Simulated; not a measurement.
K2Se (antifluorite) (r2SCAN geometry), in the program:

```
Se K
1.0
     0.00000    3.84050    3.84050
     3.84050    0.00000    3.84050
     3.84050    3.84050    0.00000
Se K
1 2
Direct
  0.00000 0.00000 0.00000
  0.25000 0.25000 0.25000
  0.75000 0.75000 0.75000
```

G0W0@PBE with 426 empty bands, a screening cutoff of 140 eV and a 4×4×4 mesh (PAW, contour deformation) gives 3.671 eV over the mesh points, from a PBE gap of 2.148 eV; it sums over 443 bands with 411 plane waves in the screening and a wave cutoff of 420 eV. G0W0 here is at a finite number of bands, screening cutoff and k mesh, not at the basis limit. No spin polarisation and no zero-point or thermal motion.

Problem. Another run gave a Kohn-Sham gap of 2.148 eV and a G0W0 gap of 3.539 eV, summing over 201 bands with 169 plane waves in the screening and a wave cutoff of 420 eV. What was changed?

Solution. Empty bands 184, screening cutoff 80 eV. The counts of bands and plane waves show that both rose or fell; the cutoff follows only within a few eV.

Problem. Estimate the gap with empty bands 782, screening cutoff 210 eV.

Solution. 3.717 eV (+0.046 eV), from a Kohn-Sham gap of 2.148 eV.

Problem. Another run gave a Kohn-Sham gap of 1.892 eV and a G0W0 gap of 3.534 eV, summing over 443 bands with 411 plane waves in the screening and a wave cutoff of 420 eV. What was changed?

Solution. Starting point LDA. The Kohn-Sham gap has moved while bands and screening basis stay.

Problem. Estimate the gap with starting point r2SCAN, with them a wave cutoff of 500 eV.

Solution. 3.895 eV (+0.224 eV), from a Kohn-Sham gap of 2.544 eV.

The runs are scalar-relativistic, without spin-orbit coupling.

Time and hardware: 5 timed runs behind this (inputs of 3 atoms) took 32 s to 13 min of wall time each (median 3 min), on 2 threads of Intel Xeon Platinum 8488C (Sapphire Rapids). Launch command: `dft run input.yaml --threads 2 --pin off --max-ram 3686MiB --backend cpu --events-out ev --progress --plain --runs-dir out`. The hosts were shared with other jobs. The program was a development build.
